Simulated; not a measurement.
# Trial structures of Bi2S2O

Bi2S2O was placed in 5 structures, borrowed from other compounds or built from prototypes, and relaxed with PBEsol and then r2SCAN+rVV10, symmetry kept. Energies are static, from a final single point; gaps are the least over its mesh and special points. All cells are spin-unpolarised, without nuclear motion, and some may be hypothetical.

| start | ends in | volume (Å³/atom) | energy, r2SCAN+rVV10 (meV/atom) | gap, r2SCAN+rVV10 (eV) | shaken (PBEsol) |
| --- | --- | --- | --- | --- | --- |
| Sb2Te2Se type (No. 160) | R3m | 21.81 | 78 | 1.82 | returns (10 atoms) |
| Ba2I2O type (No. 72) | Ibam | 21.63 | 0 | 1.63 | not tested |
| Bi2Te2S type (No. 166) | R-3m | 22.51 | 128 | 0.54 | not tested |
| K2Te2Pd type (No. 71) | Immm | 19.89 | 213 | 0.19 | falls 63 meV |
| Li2H2Pd type (No. 139) | I4/mmm | 20.27 | 543 | metal | not tested |

Energies count from the lowest cell; the last column tells what a randomly displaced small cell does when relaxed without symmetry, which tests only the distortions that fit it.

Of the symmetric cells the lowest is the one started from Ba2I2O type (No. 72), which ends in Ibam (No. 72), 78 meV an atom below the next (Sb2Te2Se type (No. 160)). Other structures, not tried here, could lie lower.

The falls are PBEsol's, in meV an atom on the shaken cell's own mesh; a cell that falls isn't a minimum, and its place in the table may change once it distorts.

The cells in order of energy (the first three):
- Ba2I2O type (No. 72): Ibam, 21.63 Å³ an atom. Bi is surrounded by 2 O at 2.34 Å and 5 S at 2.66–3.08 Å; S is surrounded by 5 Bi at 2.66–3.08 Å; O is surrounded by 4 Bi at 2.34 Å.
- Sb2Te2Se type (No. 160): R3m, 21.81 Å³ an atom. Around Bi lie 6 S at 2.73–2.89 Å; around Bi lie 3 O at 2.30 Å and 3 S at 3.02 Å; around S lie 3 Bi at 2.73 Å; around S lie 6 Bi at 2.89–3.02 Å; around O lie 3 Bi at 2.30 Å.
- Bi2Te2S type (No. 166): R-3m, 22.51 Å³ an atom. Bi has 3 O at 2.64 Å and 3 S at 2.70 Å; S has 3 Bi at 2.70 Å; O has 6 Bi at 2.64 Å.

The lowest symmetric cell:
```
CELL_PARAMETERS angstrom
4.44241 -5.56083 0.17796
4.44241 5.56083 0.17796
-3.82378 0.00000 4.22439
ATOMIC_POSITIONS crystal
Bi 0.62683 0.81798 0.22247
Bi 0.37317 0.18202 0.77753
Bi 0.81798 0.62683 0.72247
Bi 0.18202 0.37317 0.27753
S 0.02040 0.28270 0.65156
S 0.71730 0.97960 0.84844
S 0.28270 0.02040 0.15156
S 0.97960 0.71730 0.34844
O 0.50001 0.49999 0.75000
O 0.49999 0.50001 0.25000
```

Spin-orbit coupling is left out; in compounds of Pb, Bi, Tl or Hg it can lower a gap by up to about 1 eV, split its edges or invert the bands.

Wall times with 5 to 10 atoms in the input: r2SCAN+rVV10 single point (5 runs), 18 to 47 s each; PBEsol relaxation (7 runs), 26 s to 14 min each; r2SCAN+rVV10 relaxation (5 runs), 1.9 to 5.5 min each. They ran on 2 to 4 threads of various AMD EPYC, Arm Neoverse and Intel Xeon processors. Launch command of the longest: `dft run input.yaml --threads 2 --pin off --max-ram 2211MiB --backend cpu --events-out ev --progress --plain --runs-dir out`. Each time covers all that its run computed. The hosts were shared with other jobs. The program was a development build.
